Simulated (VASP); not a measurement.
# Ge (Pm-3m) in VASP: a series of runs, part 2 of 2

VASP 6.6.1.

## Step 3: Electric field gradients, PBE (volume scaled by 1.02, PAW files)

Input file INCAR:

```
SYSTEM = Ge
  PREC = Accurate
  ENCUT = 520
  EDIFF = 1E-8
  ISMEAR = -1
  SIGMA = 0.05
  LREAL = .FALSE.
  LASPH = .TRUE.
  NELM = 100
  ALGO = Fast
  ISIF = 2
  LWAVE = .FALSE.
  LCHARG = .FALSE.
  GGA = PE
  LEFG = .TRUE.
  NBANDS = 13
```

Input file KPOINTS:

```
regular mesh
0
G
  13 13 13
  0 0 0
```

Input file POSCAR:

```
Ge
1.0
    2.7300352094      0.0000000000      0.0000000000
    0.0000000000      2.7300352094      0.0000000000
    0.0000000000      0.0000000000      2.7300352094
Ge
1
Direct
    0.0000000000      0.0000000000      0.0000000000
```

Potentials or basis: VASP PAW PBE potentials, release 64 (Ge_d).

Command:

```
$ cat potpaw_PBE.64/Ge_d/POTCAR > POTCAR
$ mpirun -np 1 vasp_std > vasp.out
```

OUTCAR:

```text
SYSTEM = Ge
   PREC = Accurate
   ENCUT = 520
   EDIFF = 1E-8
   ISMEAR = -1
   LREAL = .FALSE.
   LASPH = .TRUE.
   NELM = 100
   ISIF = 2
   GGA = PE

 ion  position               nearest neighbor table
   1  0.000  0.000  0.000-

  LATTYP: Found a simple cubic cell.
 ALAT       =     2.7300352094

  Lattice vectors:

 A1 = (   2.7300352094,   0.0000000000,   0.0000000000)
 A2 = (   0.0000000000,   2.7300352094,   0.0000000000)
 A3 = (   0.0000000000,   0.0000000000,   2.7300352094)

Analysis of symmetry for initial positions (statically):
=====================================================================
 Subroutine PRICEL returns:
 Original cell was already a primitive cell.

 Routine SETGRP: Setting up the symmetry group for a
 simple cubic supercell.

 Subroutine GETGRP returns: Found 48 space group operations
 (whereof 48 operations were pure point group operations)
 out of a pool of 48 trial point group operations.

The static configuration has the point symmetry O_h .

Analysis of symmetry for dynamics (positions and initial velocities):
=====================================================================
 Subroutine PRICEL returns:
 Original cell was already a primitive cell.

 Routine SETGRP: Setting up the symmetry group for a
 simple cubic supercell.

 Subroutine GETGRP returns: Found 48 space group operations
 (whereof 48 operations were pure point group operations)
 out of a pool of 48 trial point group operations.

The dynamic configuration has the point symmetry O_h .

 Subroutine INISYM returns: Found 48 space group operations
[... 163 lines left out ...]
     11      15.6408      0.00000
     12      17.9123      0.00000
     13      34.0812      0.00000
[... 354 lines left out ...]
  band No.  band energies     occupation
      1     -18.8725      2.00000
      2     -18.8285      2.00000
      3     -18.7681      2.00000
      4     -18.7555      2.00000
      5     -18.7203      2.00000
      6      -2.4221      2.00000
      7       3.3620      2.00000
      8       6.1184      0.00154
      9      12.8933      0.00000
     10      15.9604      0.00000
     11      20.8654      0.00000
     12      24.4704      0.00000
     13      25.0244      0.00000

 [... further k-points ...]

------------------------ aborting loop because EDIFF is reached ----------------------------------------

  FORCE on cell =-STRESS in cart. coord.  units (eV):
  Direction    XX          YY          ZZ          XY          YZ          ZX
  --------------------------------------------------------------------------------------
  -------------------------------------------------------------------------------------
  Total       -0.1577425     -0.1577425     -0.1577425      0.0000000     -0.0000000      0.0000000
  in kB      -12.4209395    -12.4209395    -12.4209395      0.0000000     -0.0000000      0.0000000
  external PRESSURE =     -12.4209395 kB  Pullay stress =       0.0000000 kB

 VOLUME and BASIS-vectors are now :
 -----------------------------------------------------------------------------
  energy-cutoff  :      520.00
  volume of cell :       20.35
      direct lattice vectors                 reciprocal lattice vectors
     2.730035209  0.000000000  0.000000000     0.366295642  0.000000000  0.000000000
     0.000000000  2.730035209  0.000000000     0.000000000  0.366295642  0.000000000
     0.000000000  0.000000000  2.730035209     0.000000000  0.000000000  0.366295642

 POSITION                                       TOTAL-FORCE (eV/Angst)
 -----------------------------------------------------------------------------------
      0.00000      0.00000      0.00000         0.000000      0.000000      0.000000
 -----------------------------------------------------------------------------------
    total drift:                               -0.000000      0.000000      0.000000

  FREE ENERGIE OF THE ION-ELECTRON SYSTEM (eV)
  ---------------------------------------------------
  free  energy   TOTEN  =        -4.2787078187 eV

  energy  without entropy=       -4.2743104333  energy(sigma->0) =       -4.27650913

 Electric field gradients (V/A^2)
---------------------------------------------------------------------
 ion       V_xx      V_yy      V_zz      V_xy      V_xz      V_yz
---------------------------------------------------------------------
   1      -0.000    -0.000    -0.000     0.000    -0.000    -0.000
---------------------------------------------------------------------

 Electric field gradients after diagonalization (V/A^2)
 (convention: |V_zz| > |V_xx| > |V_yy|)
----------------------------------------------------------------------
 ion       V_xx      V_yy      V_zz     asymmetry (V_yy - V_xx)/ V_zz
----------------------------------------------------------------------
   1      -0.000    -0.000    -0.000      -0.076
----------------------------------------------------------------------

           NMR quadrupolar parameters

 Cq : quadrupolar parameter    Cq=e*Q*V_zz/h
 eta: asymmetry parameters     (V_yy - V_xx)/ V_zz
 Q  : nuclear electric quadrupole moment in mb (millibarn)
----------------------------------------------------------------------
 ion       Cq(MHz)       eta       Q (mb)
----------------------------------------------------------------------
   1      -0.000      -0.076       1.000
----------------------------------------------------------------------
```

OSZICAR:

```text
N       E                     dE             d eps       ncg     rms          rms(c)
DAV:   1     0.630560219054E+02    0.63056E+02   -0.71983E+03  2394   0.290E+03
DAV:   2     0.157374223991E+01   -0.61482E+02   -0.58915E+02  2324   0.423E+02
DAV:   3    -0.419451451306E+01   -0.57683E+01   -0.57513E+01  2519   0.726E+01
DAV:   4    -0.428062987548E+01   -0.86115E-01   -0.86108E-01  2474   0.958E+00
DAV:   5    -0.428154876146E+01   -0.91889E-03   -0.91888E-03  2534   0.110E+00    0.133E+00
RMM:   6    -0.427874426684E+01    0.28045E-02   -0.51230E-03  2837   0.111E+00    0.773E-01
RMM:   7    -0.427866027901E+01    0.83988E-04   -0.46976E-03  2872   0.909E-01    0.727E-02
RMM:   8    -0.427869597440E+01   -0.35695E-04   -0.71484E-04  2923   0.437E-01    0.395E-02
RMM:   9    -0.427870560053E+01   -0.96261E-05   -0.97180E-05  2957   0.112E-01    0.136E-02
RMM:  10    -0.427870747401E+01   -0.18735E-05   -0.20292E-05  3033   0.678E-02    0.318E-03
RMM:  11    -0.427870768410E+01   -0.21009E-06   -0.74625E-06  2990   0.383E-02    0.263E-03
RMM:  12    -0.427870767994E+01    0.41555E-08   -0.26457E-06  2998   0.274E-02    0.239E-04
RMM:  13    -0.427870779916E+01   -0.11922E-06   -0.99188E-07  2560   0.113E-02    0.257E-04
RMM:  14    -0.427870782452E+01   -0.25353E-07   -0.10233E-07  2198   0.458E-03    0.275E-04
RMM:  15    -0.427870781866E+01    0.58562E-08   -0.56961E-08  2063   0.281E-03
   1 F= -.42787078E+01 E0= -.42765091E+01  d E =-.439739E-02
```

stdout:

```text
POSCAR found type information on POSCAR Ge
 POSCAR found :  1 types and       1 ions
 scaLAPACK will be used
[... 18 lines left out ...]
 num prob  num prob  num prob  num prob  num prob  num prob  num prob  num prob  num prob  num prob  num prob WARNING in EDDRMM: call to ZHEGV failed, returncode =   8  4     12
 num prob  num prob  num prob  num prob  num prob  num prob  num prob  num prob  num prob  num prob  num prob  num prob  num prob  num prob  num prob  num prob  num prob  num prob  num prob  num prob  num prob  num prob  num prob  num prob  num prob  num prob  num prob  num prob  num prob  num prob  num prob  num prob  num prob  num prob  num prob  num prob  num prob  num prob  num prob  num prob  num prob  num prob  num prob  num prob  num prob  num prob  num prob  num prob  num prob  num prob  num prob  num prob  num prob RMM:  15    -0.427870781866E+01    0.58562E-08   -0.56961E-08  2063   0.281E-03
ion   1
```

It took 12 s on 1 thread of Intel Xeon Platinum 8488C (Sapphire Rapids), shared host; peak memory 0.13 GiB.

Results:

```yaml
Free_energy: -4.2787 eV
Pressure: -1.2 GPa
Band_gap_on_the_k_mesh: none (metal or under the smearing width)
```

Electric field gradients, principal values (V/Å²):
| atom | Vxx | Vyy | Vzz |
| --- | --- | --- | --- |
| 1 Ge | 0.000 | 0.000 | 0.000 |
